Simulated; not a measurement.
**Structure search for Hf₂Zr₅B**

These are results of an electronic-structure code, DFT PBE, scalar-relativistic, plane waves, PAW, not measurements. Settings: cutoff 420 eV, Γ-centred meshes spaced at most about 0.3 Å⁻¹, and about 0.25 Å⁻¹ or finer for metals (2π included), Gaussian smearing. No spin polarisation.

Formation energies are uncorrected and refer to the elements' standard structures at the same level.

Temperature and zero-point effects are left out. The comparison covers the computed candidates alone. These runs have no spin–orbit coupling, which can matter for Hf.

Invented guesses were relaxed alike, and ends that match in structure were merged. ΔE counts from the first row. Coordination counts Hf or Zr atoms around B (for each partner element, those within 1.25 times its shortest distance or 1.15 times the sum of covalent radii, where it is the nearest in units of that sum or under 1.3). The ends were matched against large subsets of the Crystallography Open Database and the Materials Project, so a missing match doesn't prove that a structure is unreported.

```tsv
#	reached from	type and space group	atoms	Å³/atom	coordination	ΔE (meV/atom)	gap on mesh (eV)	in databases
1	a cell proposed by chemical analogy	P-3m1 (No. 164)	16	20.7	B 6	0	0.00	no match
2	a cell proposed by chemical analogy	P-3m1 (No. 164)	8	21.5	B 6	90	0.00	no match
3	a cell proposed by chemical analogy	P-3m1 (No. 164)	8	21.4	B 6	106	0.00	no match
```

The lowest: Space group P-3m1 (No. 164), trigonal, a = 3.203 Å, c = 37.283 Å. Zr on its first site has 3 Hf at 3.14 Å and 9 Zr at 3.20 Å; Zr on its second site is surrounded by 12 Zr at 3.20–3.21 Å; Zr on its third site has 12 Zr at 3.19–3.20 Å; around Hf on its first site lie 6 B at 2.51–2.52 Å and 10 Hf at 3.20–3.41 Å; around B lie 3 B at 1.85 Å and 6 Hf at 2.51–2.52 Å; 3 more sites not described. Its energy over the elements is −0.17 eV/atom. It lies below the elements, which doesn't yet make it stable against other compounds or structures. An observed structure of this formula, if there is one, may be missing.

```cif
data_structure
_symmetry_space_group_name_H-M 'P-3m1'
_symmetry_Int_Tables_number 164
_cell_length_a 3.2027
_cell_length_b 3.2027
_cell_length_c 37.2829
_cell_angle_alpha 90.000
_cell_angle_beta 90.000
_cell_angle_gamma 120.000
_cell_volume 331.18
loop_
_atom_site_label
_atom_site_type_symbol
_atom_site_symmetry_multiplicity
_atom_site_Wyckoff_symbol
_atom_site_fract_x
_atom_site_fract_y
_atom_site_fract_z
_atom_site_occupancy
Zr1 Zr 2 c 0.00000 0.00000 0.81530 1
Zr2 Zr 2 d 0.33333 0.66667 0.74518 1
Zr3 Zr 2 d 0.33333 0.66667 0.60513 1
Zr4 Zr 2 d 0.66667 0.33333 0.53540 1
Zr5 Zr 2 c 0.00000 0.00000 0.67479 1
Hf1 Hf 2 c 0.00000 0.00000 0.95430 1
Hf2 Hf 2 d 0.66667 0.33333 0.11662 1
B1 B 2 d 0.33333 0.66667 0.00020 1
```

The second: Space group P-3m1 (No. 164), trigonal, a = 3.312 Å, c = 18.122 Å. Zr on a site of symmetry 3m has 3 Hf at 3.12 Å and 9 Zr at 3.31 Å; Zr on a second site of symmetry 3m has 3 B at 2.35 Å and 12 Zr at 3.31–3.33 Å; Hf is surrounded by 6 Zr at 3.12–3.17 Å and 6 Hf at 3.31 Å; B has 6 Zr at 2.35 Å; 1 more site not described. Counting Hf or Zr atoms around B, the first and the second both have B 6. The first holds B–B nets (shortest 1.85 Å); in the second the shortest B–B distance is 3.31 Å. Cells relaxed within their symmetry can be saddle points. Some types were kept out of the candidates beforehand, so the set may lack a known form.
